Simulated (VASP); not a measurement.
CdI2 (1T (CdI2) bulk): gaps by functional in VASP

```yaml
crystal:
  lattice:
    - [4.24701, 0.00000, 0.00000]
    - [-2.12350, 3.67802, 0.00000]
    - [0.00000, 0.00000, 6.89503]
  atoms:
    - { symbol: Cd, position: [0.00000, 0.00000, 0.00000] }
    - { symbol: I, position: [0.33333, 0.66667, 0.24939] }
    - { symbol: I, position: [0.66667, 0.33333, 0.75061] }
```

All runs share this cell. Band v is the last that the valence electrons fill when counted band by band, and c is the next. A negative gap between them is a band overlap, as in a metal.

Task: Rank these levels of theory by the band gap that they give, smallest first.
A. LDA
B. PBE
C. PBEsol

Result: A (2.18 eV), C (2.27 eV), B (2.35 eV).

Cost: 3 timed runs behind this (inputs of 3 atoms) took 2.3 to 2.4 min of wall time each, on one MPI rank of Intel Xeon Platinum 8488C. The hosts were shared with other jobs, which can slow a run.
